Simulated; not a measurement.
Trial structures of ZnCdO: starts and ends

Theory: DFT PBE, scalar-relativistic, plane waves, PAW. All cells share a 420 eV cutoff and Γ-centred k meshes spaced at most about 0.3 Å⁻¹ (about 0.25 or finer for metals, 2π included). No spin polarisation in the final relaxations.

Each guess was relaxed in cell and atoms at zero pressure, within the symmetry of its start. Temperature and zero-point effects are left out. Coordination counts O atoms around Cd and Zn (those within 1.25 times the shortest such distance or 1.15 times the sum of covalent radii; the shortest distance is added where it is long for a bond).

| guess | made from | start group | V start (Å³/atom) | end group | V end (Å³/atom) | coordination at the end | gap on mesh (eV) | E over the lowest end (meV/atom) |
| --- | --- | --- | --- | --- | --- | --- | --- | --- |
| 1 | YHSe type | P-6m2 | 13.3 | P-6m2 | 19.7 | Zn 3, Cd 6 from 3.7 Å | 0 | 0 |
| 2 | SrAlSi type | P-6m2 | 19.4 | P-6m2 | 20.0 | Zn 6 from 3.3 Å, Cd 3 | 0 | 456 |
| 3 | random cell | P6/mmm | 16.9 | ? | ? | ? | ? | ? |
| 4 | RbMnSb type | P4/nmm | 17.6 | P4/nmm | 15.2 | Zn 4 from 3.3 Å, Cd 5 | 0 | 279 |
| 5 | CaNiN type | P4_2/mmc | 16.1 | P4_2/mmc | 21.9 | Zn 2, Cd 4 from 3.2 Å | 0 | 350 |
| 6 | CeSiNi type | P-6m2 | 16.2 | P-6m2 | 16.6 | Zn 6 from 2.9 Å, Cd 6 from 2.9 Å | 0 | 1119 |

Guess 3 as it starts:

```cif
data_structure
_symmetry_space_group_name_H-M 'P6/mmm'
_symmetry_Int_Tables_number 191
_cell_length_a 5.1136
_cell_length_b 5.1136
_cell_length_c 4.4744
_cell_angle_alpha 90.000
_cell_angle_beta 90.000
_cell_angle_gamma 120.000
_cell_volume 101.33
loop_
_atom_site_label
_atom_site_type_symbol
_atom_site_symmetry_multiplicity
_atom_site_Wyckoff_symbol
_atom_site_fract_x
_atom_site_fract_y
_atom_site_fract_z
_atom_site_occupancy
Zn1 Zn 2 c 0.33333 0.66667 0.00000 1
Cd1 Cd 2 d 0.33333 0.66667 0.50000 1
O1 O 2 e 0.00000 0.00000 0.18281 1
```

**Question.** Fill in the missing row: what does this guess relax into, and where does it rank?

**Answer.** It ends in space group P6/mmm (No. 191), with a = 4.963 Å, c = 5.341 Å, 19.0 Å³/atom and no gap. It lies 0.96 eV/atom over the lowest end, above guess 2 and below guess 6. Counting O atoms around Cd and Zn, this end has Zn 6 from 2.9 Å, Cd 6 from 3.5 Å and the lowest (guess 1) has Zn 3, Cd 6 from 3.7 Å. This end holds O–O pairs (shortest 1.37 Å, as in superoxide); in the lowest (guess 1) the shortest O–O distance is 3.27 Å.

```yaml
crystal:
  lattice:
    - [4.96320, 0.00000, 0.00000]
    - [-2.48160, 4.29826, 0.00000]
    - [0.00000, 0.00000, 5.34052]
  atoms:
    - { symbol: Zn, position: [0.33333, 0.66667, 0.00000] }
    - { symbol: Zn, position: [0.66667, 0.33333, 0.00000] }
    - { symbol: Cd, position: [0.33333, 0.66667, 0.50000] }
    - { symbol: Cd, position: [0.66667, 0.33333, 0.50000] }
    - { symbol: O, position: [0.00000, 0.00000, 0.12782] }
    - { symbol: O, position: [0.00000, 0.00000, 0.87218] }
```

The zero of energy is the elements' standard structures at the same level (O₂ as a molecule); no fitted shifts are applied.

**Question.** Is the lowest end bound against the elements?

**Answer.** Yes: its formation energy is −0.71 eV/atom. It lies below the elements, which doesn't yet make it stable against other compounds or structures.

No dispersion correction is applied, so the spacing and binding between layers, chains or molecules are poorly described (P-6m2 at 19.7 Å³/atom), and this can change margins and order among such cells. A magnetic state wasn't ruled out in cells without spin, among them P4/nmm. Cells relaxed within their symmetry can be saddle points. A lower structure may well exist outside this small set. Some candidate types were left out of the draw beforehand, so a known form may be missing.

Timing: 6 of the runs behind this (PBE cell relaxation; inputs of 3 to 6 atoms) needed 83 s to 5.8 min of wall time each (median 2.9 min), on one thread of Intel Xeon at 2.7 GHz. Launch command: `dft run input.yaml --threads 1 --pin off --max-ram 2560MiB --backend cpu --events-out ev --progress --plain --runs-dir out`. The hosts were shared with other jobs. The program was a development build.
